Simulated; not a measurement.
ZnO (honeycomb monolayer), relaxed with r2SCAN in a plane-wave code. In-plane lattice: a = 3.241 Å, b = 3.241 Å, γ = 120.0°; thickness between the outer nuclei 0.00 Å. Zn is surrounded by 3 O at 1.87 Å; O is surrounded by 3 Zn at 1.87 Å.

The axes x, y and z are those of this cell:
```xyz
2
Lattice="3.2406 0.0000 0.0000 -1.6203 2.8064 0.0000 0.0000 0.0000 24.6000" Properties=species:S:1:pos:R:3 pbc="T T F"
Zn    0.0000    1.8710    8.2000
O     1.6203    0.9355    8.2000
```
Two periodic directions, a and b.

Unstrained: PBE gives a direct gap of 1.658 eV at Γ. With r2SCAN the gap is 2.055 eV and direct, at Γ. HSE06 gives a direct gap of 3.309 eV at Γ. Meshes: PBE 12×12×1, r2SCAN 12×12×1, HSE06 6×6×1. Strains are changes of length per length. After each strain the atoms were relaxed again with r2SCAN within the symmetry that the strain leaves, so tilts or polar shifts that break it weren't tested; points keep the names that they have in the unstrained zone. All values are calculated for a non-magnetic cell, which may be hypothetical.

Q: Apply in-plane biaxial -2.0 %. How far does the gap move, against the unstrained cell?

A: PBE: the gap goes from 1.658 to 1.640 eV (-0.018 eV). r2SCAN: the gap goes from 2.055 to 2.027 eV (-0.028 eV). HSE06: the gap goes from 3.309 to 3.300 eV (-0.009 eV). The r2SCAN energy rises by 19.6 meV an atom.

Q: Estimate what in-plane biaxial +1.0 % does to the gap.

A: PBE: the gap goes from 1.658 to 1.657 eV (-0.001 eV). r2SCAN: the gap goes from 2.055 to 2.058 eV (+0.003 eV). HSE06: the gap goes from 3.309 to 3.299 eV (-0.010 eV). The r2SCAN energy rises by 4.5 meV an atom.

Q: Estimate what in-plane biaxial -4.0 % does to the gap.

A: PBE: the gap goes from 1.658 to 1.591 eV (-0.067 eV). r2SCAN: the gap goes from 2.055 to 1.966 eV (-0.089 eV). HSE06: the gap goes from 3.309 to 3.250 eV (-0.059 eV). The r2SCAN energy rises by 84.3 meV an atom.

Q: Apply in-plane biaxial +3.0 %. How far does the gap move, against the unstrained cell?

A: PBE: the gap goes from 1.658 to 1.636 eV (-0.022 eV). r2SCAN: the gap goes from 2.055 to 2.045 eV (-0.010 eV). HSE06: the gap goes from 3.309 to 3.254 eV (-0.055 eV). The r2SCAN energy rises by 37.5 meV an atom.

Q: Apply in-plane biaxial +2.0 %. How far does the gap move, against the unstrained cell?

A: PBE: the gap goes from 1.658 to 1.649 eV (-0.009 eV). r2SCAN: the gap goes from 2.055 to 2.055 eV (0.000 eV). HSE06: the gap goes from 3.309 to 3.281 eV (-0.028 eV). The r2SCAN energy rises by 17.2 meV an atom.

Q: Estimate what in-plane biaxial -1.0 % does to the gap.

A: PBE: the gap goes from 1.658 to 1.653 eV (-0.005 eV). r2SCAN: the gap goes from 2.055 to 2.045 eV (-0.010 eV). HSE06: the gap goes from 3.309 to 3.309 eV (0.000 eV). The r2SCAN energy rises by 4.7 meV an atom.

Q: Estimate what in-plane biaxial -3.0 % does to the gap.

A: PBE: the gap goes from 1.658 to 1.619 eV (-0.039 eV). r2SCAN: the gap goes from 2.055 to 2.001 eV (-0.054 eV). HSE06: the gap goes from 3.309 to 3.280 eV (-0.029 eV). The r2SCAN energy rises by 45.8 meV an atom.

Q: Apply in-plane biaxial +4.0 %. How far does the gap move, against the unstrained cell?

A: PBE: the gap goes from 1.658 to 1.617 eV (-0.041 eV). r2SCAN: the gap goes from 2.055 to 2.029 eV (-0.026 eV). HSE06: the gap goes from 3.309 to 3.221 eV (-0.088 eV). The r2SCAN energy rises by 64.6 meV an atom.

The meshes of the hybrids are coarse, so their gaps aren't converged to the digits shown.

For some runs the program warns that the potential is rough where the density is thin, which bears on empty states near the vacuum.

Wall time of the runs with 2 atoms in the input: PBE single point (9 runs), 3.2 to 4.1 s each on 2 threads; r2SCAN single point (9 runs), 6.6 to 8.1 s each on 2 threads; HSE06 single point (9 runs), 15 to 47 s each on one NVIDIA H100 GPU, with 2 threads. They ran on 2 threads of AMD EPYC 7R13 (Zen 3), plus one NVIDIA H100 GPU for 9 of the runs. This isn't a like-for-like benchmark. The hosts were shared, so the times are rough. The program was a development build.
